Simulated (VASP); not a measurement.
A run of VASP 6.6.1 is set up as follows.

The input INCAR:

```
SYSTEM = TiO
PREC = Accurate
ENCUT = 520
EDIFF = 1E-6
ISMEAR = 0
SIGMA = 0.05
LREAL = .FALSE.
LASPH = .TRUE.
NELM = 80
ALGO = Normal
ISIF = 2
LWAVE = .FALSE.
LCHARG = .FALSE.
ISPIN = 2
MAGMOM = -0.26 0
LORBIT = 11
LMAXMIX = 4
LDAU = .TRUE.
LDAUTYPE = 2
LDAUL = 2 -1
LDAUU = 4 0
LDAUJ = 0 0
LDAUPRINT = 1
GGA = CA
```

The input KPOINTS:

```
Automatic mesh
0
G
  7 7 6
  0 0 0
```

The input POSCAR:

```
TiO
1.0
    3.0094341500      0.0000000000      0.0000000000
   -1.5047170800      2.6062464300      0.0000000000
    0.0000000000      0.0000000000      2.9370586300
Ti O
1 1
Direct
    0.0000000000      0.0000000000      0.0000000000
    0.6666666667      0.3333333333      0.5000000000
```

Potentials or basis: VASP PAW LDA potentials, release 64 (Ti_sv, O).

The run is started by

```bash
$ cat potpaw_LDA.64/Ti_sv/POTCAR potpaw_LDA.64/O/POTCAR > POTCAR
$ mpirun -np 1 vasp_std > vasp.out
```

**Question.** What does it give for the band gap on the k mesh?

**Answer.** None (metal or under the smearing width).

**Question.** What does it give for the net moment?

**Answer.** 0.00 μB per cell.

**Question.** What does it give for the pressure?

**Answer.** -31.0 GPa.

Stress tensor (GPa, compression positive):
```
-31.75   0.00   0.00
  0.00 -31.75   0.00
  0.00   0.00 -29.43
```

Caveat: the pressure on the cell as given is tens of GPa. The state reached can hang on the start; a lower one may exist.

Run time: the LDA+U single point behind this (2 atoms in its input) took 11 s of wall time on one MPI rank of Intel Xeon Platinum 8375C (Ice Lake). The host was shared with other jobs, which can slow a run.
